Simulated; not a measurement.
All numbers below come from an electronic-structure code, DFT PBE, scalar-relativistic, plane waves, PAW. Cutoff 420 eV, Γ-centred meshes of about 0.25 Å⁻¹ or finer for metals and 0.3 Å⁻¹ for insulators (2π included), Gaussian smearing. No spin polarisation.

Temperature and zero-point effects are left out.

Two relaxed structures of Si3B5:

1.

```cif
data_structure
_symmetry_space_group_name_H-M 'P-4m2'
_symmetry_Int_Tables_number 115
_cell_length_a 3.1801
_cell_length_b 3.1801
_cell_length_c 9.0849
_cell_angle_alpha 90.000
_cell_angle_beta 90.000
_cell_angle_gamma 90.000
_cell_volume 91.87
loop_
_atom_site_label
_atom_site_type_symbol
_atom_site_symmetry_multiplicity
_atom_site_Wyckoff_symbol
_atom_site_fract_x
_atom_site_fract_y
_atom_site_fract_z
_atom_site_occupancy
Si1 Si 1 a 0.00000 0.00000 0.00000 1
Si2 Si 2 g 0.50000 0.00000 0.19366 1
B1 B 2 f 0.50000 0.50000 0.67254 1
B2 B 2 g 0.00000 0.50000 0.39747 1
B3 B 1 d 0.00000 0.00000 0.50000 1
```

2.

```cif
data_structure
_symmetry_space_group_name_H-M 'P4mm'
_symmetry_Int_Tables_number 99
_cell_length_a 4.2354
_cell_length_b 4.2354
_cell_length_c 4.5559
_cell_angle_alpha 90.000
_cell_angle_beta 90.000
_cell_angle_gamma 90.000
_cell_volume 81.73
loop_
_atom_site_label
_atom_site_type_symbol
_atom_site_symmetry_multiplicity
_atom_site_Wyckoff_symbol
_atom_site_fract_x
_atom_site_fract_y
_atom_site_fract_z
_atom_site_occupancy
Si1 Si 2 c 0.50000 0.00000 0.89669 1
Si2 Si 1 a 0.00000 0.00000 0.28379 1
B1 B 4 d 0.28447 0.28447 0.56268 1
B2 B 1 b 0.50000 0.50000 0.31573 1
```

**Question.** Which is lower in energy, and by how much?

**Answer.** Cell 1 is lower, by 54 meV/atom. Cell 1 has space group P-4m2 (No. 115), 11.5 Å³/atom and no gap on its mesh; cell 2 has space group P4mm (No. 99), 10.2 Å³/atom and no gap. Counting B atoms around Si (those within 1.25 times the shortest such distance or 1.15 times the sum of covalent radii, 1.27 where that leaves under three; a plus sign parts nearer from farther groups; the shortest distance is added where it exceeds 1.18 times the sum of covalent radii; a slash parts the counts of unlike sites), cell 1 has Si 2/12+2 from 3.7 Å and cell 2 has Si 4. Cell 1 holds Si–Si nets (shortest 2.37 Å) and B–B nets (shortest 1.71 Å); cell 2 holds B–B units of three or more atoms (shortest 1.71 Å). The lower one is the more open, so pressure narrows the difference. Even the lower one lies +0.57 eV/atom against the reference forms of the elements (uncorrected), so neither is stable at this level. In cell 1, around Si on a site of symmetry -4m2 lie 4 Si at 2.37 Å; Si on a site of symmetry 2mm is surrounded by 2 B at 2.00 Å and 2 Si at 2.37 Å; B on a site of symmetry 2mm has 2 B at 1.71 Å and 2 Si at 2.00 Å; 2 more sites not described. In cell 2, Si on a site of symmetry 2mm has 4 B at 2.14 Å; around Si on a site of symmetry 4mm lie 4 B at 2.13 Å; B on a site of symmetry m is surrounded by 1 B at 1.71 Å, 2 B at 1.83 Å and 3 Si at 2.13–2.14 Å; 1 more site not described. Both come from trial cells of a structure search, whose lowest cell (C2, 10.9 Å³/atom) lies 275 meV/atom below the lower of the two.

With atoms moved at random, cell 1 (by 275 meV/atom) fell into a lower structure. Cell 2 had no clear such test and can be a saddle point. Some candidate types were left out of the draw beforehand, so a known form may be missing.

Timing: 3 of the runs behind this (PBE cell relaxation; inputs of 8 atoms) took 24 to 64 s of wall time each, on one thread of AMD EPYC 9R45 (Zen 5). Launch command: `dft run input.yaml --threads 1 --pin off --max-ram 2560MiB --backend cpu --events-out ev --progress --plain --runs-dir out`. The hosts were shared, and the program was a development build.
